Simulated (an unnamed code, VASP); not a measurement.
# Mg2GeN2 in VASP and in the unnamed code

Contents of INCAR:

```
SYSTEM = Mg2GeN2
  PREC = Accurate
  ENCUT = 600
  EDIFF = 1E-7
  ISMEAR = 0
  SIGMA = 0.15
  LREAL = .FALSE.
  LASPH = .TRUE.
  NELM = 80
  ALGO = Normal
  ISIF = 3
  LWAVE = .FALSE.
  LCHARG = .FALSE.
  GGA = PE
  IBRION = 2
  NSW = 36
  EDIFFG = -0.08
```

KPOINTS

```
Automatic mesh
0
G
  5 5 5
  0 0 0
```

Contents of POSCAR:

```
Mg2GeN2
1.0
   -1.7000000000      1.7000000000      6.1000000000
    1.7000000000     -1.7000000000      6.1000000000
    1.7000000000      1.7000000000     -6.1000000000
Mg Ge N
2 1 2
Direct
    0.3400000000      0.3400000000      0.0000000000
    0.6600000000      0.6600000000      0.0000000000
    0.0000000000      0.0000000000      0.0000000000
    0.1550000000      0.1550000000      0.0000000000
    0.8450000000      0.8450000000      0.0000000000
```

Input for the unnamed code:

```yaml
crystal:
  lattice:
    - [-1.7, 1.7, 6.1]
    - [1.7, -1.7, 6.1]
    - [1.7, 1.7, -6.1]
  atoms:
    - { symbol: Mg, position: [0.34, 0.34, 0.0] }
    - { symbol: Mg, position: [0.66, 0.66, 0.0] }
    - { symbol: Ge, position: [0.0, 0.0, 0.0] }
    - { symbol: "N", position: [0.155, 0.155, 0.0] }
    - { symbol: "N", position: [0.845, 0.845, 0.0] }
basis:
  ecutwfc: 420
kpoints:
  mp_grid: { grid: [5, 5, 5] }
hamiltonian:
  xc: pbe
scf:
  occupations: { method: gaussian, width: 0.15 }
  lower_state_search: "off"
output:
  forces: true
  stress: true
  eigenvalues: true
relax:
  adjacent_minimum: "off"
  f_tol: 0.08
  max_steps: 16
  cell: { stress_tol: 0.8 }
```

Alike in both runs: task relaxation of cell and atoms; functional PBE; k mesh 5 × 5 × 5; occupations gaussian, width 0.15 eV; no spin polarisation.

|  | VASP | unnamed code |
| --- | --- | --- |
| version | VASP 6.6.1 | unnamed code |
| potentials or method | VASP PAW PBE potentials, release 64 (Mg, Ge_d, N) | scalar-relativistic, plane waves, PAW |
| plane-wave cutoff (eV) | 600 | 420 |
| valence electrons in the cell | 28 | 44 |

|  | VASP | unnamed code | unnamed code less VASP |
| --- | --- | --- | --- |
| gap on the k mesh at the Fermi level, each at its own relaxed structure (eV) | none | none | - |
| relaxed volume (Å³/atom) | 11.93 | 12.00 | +0.074 |
| relaxed cell length with the largest relative difference (Å) | 6.559 | 6.573 | +0.0142 |
| energy change over the relaxation (meV/atom) | -141 | -133 | +7.3 |

A gap of «none» marks a metal or a gap that the smearing closes. The two sets of potentials don't hold the same shells in valence.

Caveats: the k mesh is coarse (spacing up to 0.52 Å⁻¹), so the values aren't converged; the volume moved by over 15 % (VASP).

Time and hardware:

|  | VASP | unnamed code |
| --- | --- | --- |
| wall time | not given | 14 s |
| run on | 1 core | 1 thread |
| processor | Intel Xeon Platinum 8559C (Emerald Rapids) | Arm Neoverse V2 |
| launch command | `mpirun -np 1 vasp_std > vasp.out` | `dft run input.yaml --threads 1 --pin off --max-ram 2560MiB --backend cpu --events-out ev --progress --plain --runs-dir out` |

Each run was timed once on a host shared with other jobs, which can slow it. The unnamed code's time covers its whole relaxation, of 6 steps. The unnamed code was a development build. These times show the scale of the cost.
